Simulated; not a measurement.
Theory: DFT PBE, scalar-relativistic, plane waves, PAW. All cells share a 420 eV cutoff and Γ-centred k meshes spaced about 0.3 Å⁻¹ or finer (0.25 for metals, 2π included). No spin polarisation.

All energies are static (0 K, no zero-point motion).

Two relaxed structures of InGaSe:

A.

```xyz
6
Lattice="0.0000 3.0354 8.1545 2.9228 0.0000 8.1545 2.9228 3.0354 0.0000" Properties=species:S:1:pos:R:3 pbc="T T T"
In    2.9228    3.0354    2.6035
In    2.9228    3.0354   13.7055
Ga    2.9228    1.4957    8.1545
Ga    2.9228    4.5752    8.1545
Se    2.9228    3.0354   10.9201
Se    2.9228    3.0354    5.3888
```

B.

```xyz
6
Lattice="3.7416 0.0000 0.0000 0.0000 5.6457 0.0000 0.0000 0.0000 7.1950" Properties=species:S:1:pos:R:3 pbc="T T T"
In    1.8708    0.0000    0.2255
In    0.0000    2.8229    6.9695
Ga    0.0000    0.0000    2.7538
Ga    1.8708    2.8229    4.4413
Se    1.8708    0.0000    4.5248
Se    0.0000    2.8229    2.6702
```

Question: Which form is favoured at zero pressure, and by what margin per atom?

Answer: They are level within the accuracy (3 meV/atom apart, with A the lower in these runs). A has space group Fmmm (No. 69), 24.1 Å³/atom and no gap on its mesh; B has space group Pmmn (No. 59), 25.3 Å³/atom and no gap. Counting Se atoms around Ga and In (those within 1.25 times the shortest such distance or 1.15 times the sum of covalent radii, 1.27 where that leaves under three; a plus sign parts nearer from farther groups; the shortest distance is added where it exceeds 1.18 times the sum of covalent radii), A has In 5, Ga 2 from 3.2 Å and B has In 1, Ga 2+2. Both come from trial cells of a structure search, whose lowest cell (P3m1, 25.4 Å³/atom) lies 68 meV/atom below the lower of the two.

For metals, differences of a few meV/atom aren't resolved. Cells relaxed within their symmetry can be saddle points. Some types were kept out of the candidates beforehand, so the set may lack a known form.

Timing: 3 of the runs behind this (PBE cell relaxation; inputs of 3 to 6 atoms) needed 94 s to 9.9 min of wall time each, on one thread of Intel Xeon Platinum 8375C (Ice Lake). Launch command: `dft run input.yaml --threads 1 --pin off --max-ram 2560MiB --backend cpu --events-out ev --progress --plain --runs-dir out`. The hosts were shared, so the times are rough. The program was a development build.
